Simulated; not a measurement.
Method: DFT PBE, scalar-relativistic, plane waves, PAW. All cells share a 420 eV cutoff and Γ-centred k meshes spaced at most about 0.3 Å⁻¹ (about 0.25 or finer for metals, 2π included). Spin is collinear in cells that carry moments; the others ran without spin or lost their moments.

Temperature and zero-point effects are left out.

Compare these two cells of Be3NiS4, each relaxed at this level.

A. (parallel moments up to 0.9 μB)

Space group P-43m (No. 215). a = 4.974 Å, b = 4.974 Å, c = 4.974 Å, α = 90.00°, β = 90.00°, γ = 90.00°
```
atom  site  symmetry       x       y       z
  Be    3d     -42.m  0.5000  0.0000  0.0000
  Ni    1a      -43m  0.0000  0.0000  0.0000
   S    4e       .3m  0.2570  0.2570  0.2570
```

B. (no moments)

Space group Pm-3m (No. 221). a = 4.651 Å, b = 4.651 Å, c = 4.651 Å, α = 90.00°, β = 90.00°, γ = 90.00°
```
atom  site  symmetry       x       y       z
  Be    3c    4/mm.m  0.5000  0.0000  0.5000
  Ni    1a      m-3m  0.0000  0.0000  0.0000
   S    1b      m-3m  0.5000  0.5000  0.5000
   S    3d    4/mm.m  0.5000  0.0000  0.0000
```

Question: Which form is favoured at zero pressure, and by what margin per atom?

Answer: A is lower, by 168 meV/atom. A has space group P-43m (No. 215), 15.4 Å³/atom and no gap on its mesh; B has Be and Ni ordered on rock salt sites, space group Pm-3m (No. 221), 12.6 Å³/atom and no gap. Counting S atoms around Be and Ni (those within 1.25 times the shortest such distance or 1.15 times the sum of covalent radii), A has Be 4, Ni 4 and B has Be 6, Ni 6. Their magnetic states differ too, which can make part of the margin. The lower one is the more open, so pressure narrows the difference. In A, around Be lie 4 S at 2.17 Å and 2 Ni at 2.49 Å; around Ni lie 4 S at 2.21 Å and 6 Be at 2.49 Å; around S lie 3 Be at 2.17 Å and 1 Ni at 2.21 Å. In B, Be is surrounded by 6 S at 2.33 Å; around Ni lie 6 S at 2.33 Å; around S on a site of symmetry m-3m lie 6 Be at 2.33 Å; 1 more site not described. Both come from invented guesses. The lowest form computed isn't among them: it has Be and Ni ordered on zinc blende sites, space group P-43m (No. 215), 15.2 Å³/atom and lies 167 meV/atom below the best shown.

No Hubbard U is applied to the 3d shell of Ni. Another magnetic order may lie lower. Cells relaxed within their symmetry can be saddle points. Some candidate types were left out of the draw beforehand, so a known form may be missing.
